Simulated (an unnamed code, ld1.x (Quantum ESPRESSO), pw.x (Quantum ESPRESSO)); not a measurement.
# Equation-of-state test of one TM potential (Ag)

```json
{
 "Element": "Ag (Z = 47)",
 "Generator": "ld1.x (Quantum ESPRESSO) 7.5",
 "Type": "norm-conserving Troullier–Martins (Kleinman–Bylander form)",
 "Functional": "PBE",
 "Relativity": "scalar-relativistic",
 "Frozen core": "[Kr]",
 "Valence charge": "11",
 "Reference configuration": "4d10 5s1 5p0",
 "Partial waves": "5s (bound): rc 1.75 bohr; 5p (bound, empty): rc 3.30 bohr; 4d (bound): rc 1.80 bohr",
 "Local potential": "all-electron potential smoothed inside 3.25 bohr (lloc = -1)",
 "Core correction": "none"
}
```

Atomic tests: cutoffs needed: 60 Ry and 100 Ry (the cutoffs (Ry, on a coarse ladder) from which the occupation-weighted sum of valence levels, in a spherical-Bessel basis at the reference potential, stays within 10 and 1 mRy of its value at 400 Ry); ghost test: no extra level below or beside the all-electron valence levels (s, p, d, f tested) (spherical-Bessel basis up to 400 Ry, 20 bohr box); configuration tests: 1 of 7 tests not solved or not reliable.

Crystal test: sc Ag in pw.x 7.5, no spin, 12³ k-points, Fermi–Dirac smearing 0.01 Ry, cutoffs 120/480 Ry. The reference is all-electron LAPW (unnamed code) with the same functional, mesh and smearing; V0 and B0 come from Birch–Murnaghan fits to the pressures at five volumes. Errors are pseudo minus all-electron; Δ is the rms difference of the E(V) curves that follow from these fits, minima aligned, over ±6 % about the mean V0. Mesh and smearing are coarse, so the numbers serve the comparison and aren't converged zero-temperature values; the lattice is a test structure that the element need not adopt.

| V (Å³/atom) | P all-electron (GPa) | P pseudo (GPa) |
| --- | --- | --- |
| 19.838 | 3.74 | 8.66 |
| 20.360 | 1.63 | 5.96 |
| 20.882 | -0.15 | 3.68 |
| 21.404 | -1.65 | 1.74 |
| 21.926 | -2.91 | 0.10 |

All-electron: a0 = 2.752 Å (V0 = 20.84 Å³/atom), B0 = 66.2 GPa.

Pseudopotential: mean pressure error (GPa): +3.90. The pressure does not cross zero within the volumes sampled, so no fit is given. The largest radius (3.30 bohr) exceeds half the bond length (2.60 bohr), so the spheres overlap, which is one possible source of error among others. This is a poor potential for the solid. Atomic configuration tests: 1 of 7 tests not solved or not reliable.

Q: At the middle volume, how do free energy and pressure move when the wave cutoff is lowered (ecutrho kept at four times it)?

A:

```json
{"cutoff (Ry)": "54", "shift of F (meV/atom)": "+309.4", "shift of P (GPa)": "-20.05"}
{"cutoff (Ry)": "72", "shift of F (meV/atom)": "+21.5", "shift of P (GPa)": "+0.01"}
{"cutoff (Ry)": "96", "shift of F (meV/atom)": "+8.4", "shift of P (GPa)": "-0.19"}
```

The run at the middle volume (84 k-points, 7 iterations) took about 26 s on one core of a shared host (Neoverse-V2, 32 threads, 247 GiB, load 11).
